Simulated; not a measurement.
Cu started on a Ta site in cubic perovskite KTaO3, 40 atoms, charge 0

All numbers below come from DFT, PBEsol, PAW, plane waves.

Command:

```sh
dft run in.yaml --threads 12 --pin off --max-ram 22800MiB --runs-dir r --events-out ev --progress --plain
```

The input less its lattice and atoms (starting moments on atoms near the defect: 2 μB in all):

```yaml
crystal:
  symmetry: { detect: false }
kpoints:
  mp_grid: { grid: [1, 1, 1], shift: [0.25, 0.25, 0.25] }
hamiltonian:
  xc: pbesol
magnetization:
  spin_polarized: true
scf:
  occupations: { method: fermi_dirac, width: 0.01 }
relax:
  f_tol: 0.03
  max_steps: 80
  escape_saddle: false
  adjacent_minimum: "off"
output:
  forces: true
  eigenvalues: true
  populations: true
```

Start:

```
K Cu Ta O
1.0
     7.97088    0.00000    0.00000
     0.00000    7.97088    0.00000
     0.00000    0.00000    7.97088
K Cu Ta O
8 1 7 24
Direct
  0.99975 0.99801 0.99572
  0.00019 0.99916 0.49984
  0.00113 0.49942 0.99936
  0.00171 0.50225 0.50010
  0.50146 0.00084 0.99951
  0.50010 0.99878 0.50146
  0.50160 0.50258 0.00185
  0.50186 0.49645 0.50083
  0.25117 0.25093 0.25144
  0.25126 0.25009 0.74939
  0.25052 0.75281 0.24639
  0.24791 0.75036 0.75133
  0.74603 0.24606 0.25009
  0.74982 0.25408 0.74581
  0.74790 0.74956 0.25186
  0.75783 0.74862 0.74945
  0.25306 0.25034 0.00079
  0.25008 0.25089 0.49747
  0.24119 0.74940 0.99463
  0.25054 0.74879 0.50139
  0.75614 0.24344 0.99599
  0.74724 0.25004 0.50258
  0.75226 0.75012 0.00211
  0.74972 0.74972 0.49973
  0.00178 0.24959 0.25128
  0.99601 0.25225 0.74734
  0.00148 0.74692 0.25308
  0.99764 0.75084 0.74931
  0.49876 0.25284 0.25017
  0.50196 0.24947 0.74937
  0.49916 0.74970 0.25139
  0.49808 0.75103 0.74861
  0.25137 0.99623 0.25097
  0.24977 0.99858 0.75309
  0.24715 0.49703 0.24938
  0.25086 0.50092 0.74950
  0.74793 0.00198 0.24834
  0.75113 0.00291 0.74812
  0.75066 0.50372 0.25234
  0.75173 0.49805 0.74738
```

Steps:

```
 step  energy less the first (eV)  largest force component (eV/Å)
start                       0.000                           1.838
    1                      -0.326                           0.628
    2                      -0.490                           0.284
    3                      -0.526                           0.033
    4                      -0.527                           0.030
```

A structure on the way, about -0.49 eV from the start:

```
K Cu Ta O
1.0
     7.97088    0.00000    0.00000
     0.00000    7.97088    0.00000
     0.00000    0.00000    7.97088
K Cu Ta O
8 1 7 24
Direct
  0.00518 0.00745 0.00577
  0.00583 0.00557 0.49439
  0.00511 0.49337 0.00683
  0.00587 0.49405 0.49261
  0.49672 0.00364 0.00237
  0.49611 0.00320 0.49675
  0.49557 0.49490 0.00341
  0.49390 0.49578 0.49431
  0.25049 0.25187 0.25100
  0.25083 0.25039 0.74969
  0.24913 0.75384 0.24997
  0.25310 0.74993 0.75106
  0.74643 0.24611 0.24918
  0.75113 0.25160 0.74786
  0.74900 0.74628 0.24975
  0.75452 0.75091 0.74945
  0.25049 0.25088 0.99600
  0.24993 0.24960 0.50289
  0.24791 0.74923 0.99861
  0.25047 0.74904 0.50134
  0.75107 0.24977 0.99935
  0.74954 0.25004 0.50026
  0.75102 0.75017 0.00041
  0.74901 0.74988 0.49887
  0.99626 0.25104 0.25078
  0.99968 0.25040 0.74898
  0.99967 0.74973 0.25086
  0.99929 0.74955 0.74883
  0.50334 0.25103 0.24874
  0.50042 0.24980 0.75019
  0.49989 0.74819 0.24901
  0.49972 0.75002 0.75081
  0.25032 0.99490 0.25019
  0.24977 0.99955 0.75013
  0.24893 0.50292 0.24981
  0.25006 0.50011 0.74997
  0.74969 0.99950 0.25012
  0.75043 0.00030 0.74925
  0.75024 0.50045 0.24958
  0.74983 0.49984 0.74943
```

End:

```
K Cu Ta O
1.0
     7.97088    0.00000    0.00000
     0.00000    7.97088    0.00000
     0.00000    0.00000    7.97088
K Cu Ta O
8 1 7 24
Cartesian
  0.0372 0.0352 0.0337
  0.0333 0.0307 3.9539
  0.0327 3.9556 0.0295
  0.0308 3.9543 3.9520
  3.9576 0.0308 0.0284
  3.9562 0.0287 3.9530
  3.9566 3.9539 0.0268
  3.9525 3.9505 3.9482
  1.9947 1.9925 1.9909
  1.9931 1.9910 5.9761
  1.9956 5.9774 1.9920
  2.0009 5.9764 5.9772
  5.9780 1.9937 1.9900
  5.9780 1.9955 5.9756
  5.9807 5.9790 1.9915
  5.9865 5.9810 5.9771
  1.9956 1.9940 7.9295
  1.9912 1.9912 4.0228
  1.9914 5.9785 7.9606
  1.9938 5.9763 3.9900
  5.9801 1.9916 7.9616
  5.9798 1.9905 3.9911
  5.9795 5.9763 7.9706
  5.9755 5.9760 3.9803
  7.9329 1.9947 1.9913
  7.9640 1.9895 5.9779
  7.9632 5.9749 1.9914
  0.0023 5.9768 5.9728
  4.0263 1.9870 1.9901
  3.9937 1.9910 5.9744
  3.9930 5.9765 1.9866
  3.9833 5.9744 5.9763
  1.9916 7.9298 1.9917
  1.9948 7.9621 5.9766
  1.9919 4.0229 1.9891
  1.9918 3.9915 5.9748
  5.9823 7.9617 1.9914
  5.9770 7.9708 5.9757
  5.9757 3.9913 1.9900
  5.9791 3.9807 5.9757
```

The calculation finished and met its thresholds.

Time: 15 s of wall time on 12 threads of an EPYC 9R45 processor, on a host shared with other runs; peak host memory 1.6 GiB.

Problem. How much energy did the relaxation gain, and which atom moved most?

Solution. 0.53 eV in 4 steps, from a start with small random displacements (the gain also holds any tilting of the ideal host); atom 1 (K) moved 0.09 Å, the median atom 0.04 Å (drift of the whole cell removed).

The moment started at 2 μB and ended at 4.0 μB; no other spin state is shown. The one k point has no symmetry partners, which can distort the end along one axis.
